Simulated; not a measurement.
**Ti6Si2B, a slab in vacuum**

```xyz
9
Lattice="6.7577 0.0000 0.0000 -0.1314 3.4667 0.0000 0.0000 0.0000 16.5833" Properties=species:S:1:pos:R:3 pbc="T T T"
Si    4.0237    1.9675    3.9542
Si    0.9975    1.8367    5.8931
Ti    5.5351    0.1154    5.4582
Ti    2.2883    0.3080    4.4716
Ti    4.7464    3.2330    1.5370
Ti    6.6011    2.0109    3.1400
Ti    6.6203    1.3408    0.6541
Ti    2.4412    1.8627    1.6633
B     0.9942    0.0395    1.9198
```

Single point with LDA, no spin polarisation. Cutoff 420 eV, PAW datasets, 3×5×1 (shifted by 0.5, 0, 0 steps) k mesh, fermi-dirac filling (width 0.0387 eV).

**Question.** What is the formation energy?

**Answer.** 0.56 eV an atom against the elements' usual phases (free molecules for gases, crystals otherwise, with no correction for O₂ or N₂), so at this geometry it isn't bound against them. Relaxing would lower it.

**Question.** Which element gives electrons and which takes them?

**Answer.** Bader charges in e: Ti +0.24 to +1.01, Si -1.41 to -1.06, B -1.70. In the mean Ti gives up most and B takes most.

**Question.** Which atom feels the largest force, and which way?

**Answer.** The largest is on Si2: 2.29 eV/Å, components (-2.01, 0.55, -0.96). It makes 111° with the line to a nearest neighbour, Ti4 at 2.45 Å.

**Question.** Describe some of the short contacts.

**Answer.** Ti–B at 2.14 Å: least valence density 0.51 e/Å³ and ELF 0.36 there. Ti–Ti at 2.51 Å: least valence density 0.33 e/Å³ and ELF 0.21 there. Si–Ti at 2.45 Å is left out, since its least density falls inside a PAW sphere. These are pseudo-fields; inside the PAW spheres they differ from the all-electron ones.

**Question.** Metal or insulator?

**Answer.** It is a metal, with about 13 states/eV a cell as the mean within 0.25 eV of the Fermi level, mostly Ti d (82 %).

Origin: a slab in vacuum, so it need not be a known compound. Caveats: the exchange-correlation potential is rough where the density is thin; many states at the Fermi level without spin polarisation, so a magnetic state may lie lower; the k mesh is coarse if the cell is a metal; atoms or cell far from equilibrium; stress is the mean over slab and vacuum.

Run time, from a saved density: 3.8 min on 1 thread of Arm Neoverse N1, on a shared host, peak memory 0.53 GiB. The time holds forces, stress, Bader, DOS, ELF.
